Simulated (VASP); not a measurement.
Wanted: the native input for a VASP 6.6.1 run.

* Task: work function
* Functional: LDA
* Potentials or basis: VASP PAW LDA potentials, release 64 (Cr_pv)
* Cutoff: 520 eV
* k mesh: 12 × 9 × 1
* Occupations: fermi-dirac, width 0.05 eV
* Spin: no spin polarisation
* Further INCAR settings: ALGO = Normal; EDIFF = 1e-07

The structure of Cr lies in POSCAR:

```
Cr
1.0
    2.8850000000      0.0000000000      0.0000000000
    0.0000000000      4.0800061274      0.0000000000
    0.0000000000      0.0000000000     26.1600122549
Cr
10
Direct
    0.0000000000      0.0000000000      0.3440365361
    0.5000000000      0.5000000000      0.3440365361
    0.5000000000      0.0000000000      0.4220182680
    0.0000000000      0.5000000000      0.4220182680
    0.0000000000      0.0000000000      0.5000000000
    0.5000000000      0.5000000000      0.5000000000
    0.5000000000      0.0000000000      0.5779817320
    0.0000000000      0.5000000000      0.5779817320
    0.0000000000      0.0000000000      0.6559634639
    0.5000000000      0.5000000000      0.6559634639
```

The cell was built by a generator and needn't be a form met in nature.

These files were run (other wordings do the same):

INCAR

```
PREC     = Accurate       # precision mode
ENCUT    = 520            # plane-wave cutoff, eV
EDIFF    = 1E-7           # SCF threshold, eV
ISMEAR   = -1             # smearing method
SIGMA    = 0.05           # smearing width, eV
LREAL    = False          # projectors in reciprocal space
LASPH    = True           # aspherical terms in the spheres
NELM     = 100            # most SCF steps
ALGO     = Normal         # electronic algorithm
ISIF     = 2              # what is computed and relaxed
LWAVE    = False          # write WAVECAR
LCHARG   = True           # write CHGCAR
LELF     = True           # ELF
LVHAR    = True         
LVACPOTAV= True
```

KPOINTS

```
regular mesh
0
Gamma
  12 9 1
```

Potentials or basis: VASP PAW LDA potentials, release 64 (Cr_pv).

The run is started by

```sh
$ cat potpaw_LDA.64/Cr_pv/POTCAR > POTCAR
$ mpirun -np 1 vasp_std > vasp.out
```

It gave:

```yaml
Largest_force: 1.346 eV/Å
Band_gap_on_the_k_mesh: none (metal or under the smearing width)
```

Caveat: the run has no spin polarisation.

It took 67 min on 1 thread of Intel(R) Xeon(R) Platinum 8375C CPU @ 2.90GHz (Ice Lake), on a shared host, peak memory 0.63 GiB.
